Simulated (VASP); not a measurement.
# AlAs: single point with LDA

AlAs:

```xyz
4
Lattice="4.0070 0.0000 0.0000 -2.0035 3.4701 0.0000 0.0000 0.0000 6.5841" Properties=species:S:1:pos:R:3 pbc="T T T"
Al    0.0000    2.3134    0.0017
Al    2.0035    1.1567    3.2937
As    0.0000    2.3134    2.4674
As    2.0035    1.1567    5.7594
```

The cell was built by a generator and needn't be a form met in nature.

- Program: VASP 6.6.1
- Task: single point
- Functional: LDA
- Potentials or basis: VASP PAW LDA potentials, release 64 (Al, As)
- Cutoff: 520 eV
- k mesh: 6 × 6 × 4
- Occupations: gaussian, width 0.01 eV
- Spin: no spin polarisation

| Property | Result |
| --- | --- |
| Pressure | -1.6 GPa |
| Largest force | 0.007 eV/Å |
| Band gap on the k mesh | 1.64 eV, indirect (least direct gap 1.65 eV) |

Forces on the atoms (eV/Å):
```
Al   0.000  0.000 -0.007
Al   0.000  0.000 -0.007
As   0.000  0.000  0.007
As   0.000  0.000  0.007
```

Levels at points of the mesh, in eV from the valence-band top:
| k point | band 5 | band 6 | band 7 | band 8 | band 9 | band 10 | band 11 | band 12 |
| --- | --- | --- | --- | --- | --- | --- | --- | --- |
| (0.00, 0.00, 0.00) | -0.97 | -0.13 | 0.00 | 0.00 | 1.65 | 1.82 | 3.92 | 3.92 |
| (0.50, 0.00, 0.00) | -3.56 | -2.24 | -2.08 | -0.91 | 1.64 | 2.93 | 3.69 | 4.54 |
| (0.00, 0.00, 0.50) | -0.54 | -0.54 | -0.54 | -0.54 | 2.42 | 2.42 | 4.50 | 4.50 |
| (0.50, 0.00, 0.50) | -1.75 | -1.75 | -1.69 | -1.69 | 1.82 | 1.82 | 3.05 | 3.05 |

Wall time 40 s on 1 thread of AMD EPYC 7R43 64-Core Processor (Zen 3), on a shared host, peak memory 0.14 GiB.

A k mesh can miss the band edges.
